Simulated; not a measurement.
The elements of this relaxed trial crystal are hidden behind letters.

```
lattice vectors (Å)
   6.2876    0.0000    0.0000
   0.0000    6.2876    0.0000
   0.0000    0.0000    6.2876
fractional positions
X 0.5000 0.0000 0.0000
X 0.0000 0.0000 0.5000
X 0.0000 0.5000 0.0000
Z 0.5000 0.5000 0.5000
Q 0.7593 0.2407 0.7593
Q 0.7593 0.7593 0.2407
Q 0.2407 0.2407 0.2407
Q 0.2407 0.7593 0.7593
```

Level of theory: DFT PBE, scalar-relativistic, plane waves, PAW. Settings of the last relaxation (8-atom cell): 420 eV, 4×4×4 k points, Gaussian smearing of 0.02 eV, no spin polarisation.

```
Space group                              : P-43m (No. 215)
Conventional cell                        : a = 6.288 Å
Volume per atom                          : 31.07 Å³
Density                                  : 5.47 g/cm³
Energy over the elements                 : −0.457 eV/atom
Gap on the 4×4×4 mesh of the 8-atom cell : 0.89 eV
```

Energies are uncorrected and count from the elements' standard states at the same level.

Task: X is a d-block element of period 4, Z is a d-block element of period 5 and Q is a p-block element of period 5. Which elements are they?

Result: X = Zn, Z = Cd, Q = Te, so the formula is Zn3CdTe4. Density times volume gives a mean mass of 5.47 × 31.07/1.6605 = 102.4 u per atom, and this set has 102.4 u. Among the elements that the hints allow, noble gases aside, only these give it. Zn is surrounded by 4 Te at 2.69 Å; Cd is surrounded by 4 Te at 2.82 Å; Te is surrounded by 3 Zn at 2.69 Å and 1 Cd at 2.82 Å.

These runs have no spin–orbit coupling, which can matter for Te. Kohn–Sham gaps at this level usually fall short of measured ones. The missing spin–orbit coupling can work the other way here. Symmetry constrained the relaxation, so the result can be a saddle point.

Wall-clock times with 8 atoms in the input, where recorded: PBE single point, 4.5 s; PBE cell relaxation, 12 s. They ran on 4 threads of Arm Neoverse V1. Launch command: `dft run input.yaml --threads 4 --pin off --max-ram 8192MiB --backend cpu --events-out ev --progress --plain --runs-dir out`. Each time covers all that its run computed. The hosts were shared with other jobs. The program was a development build.
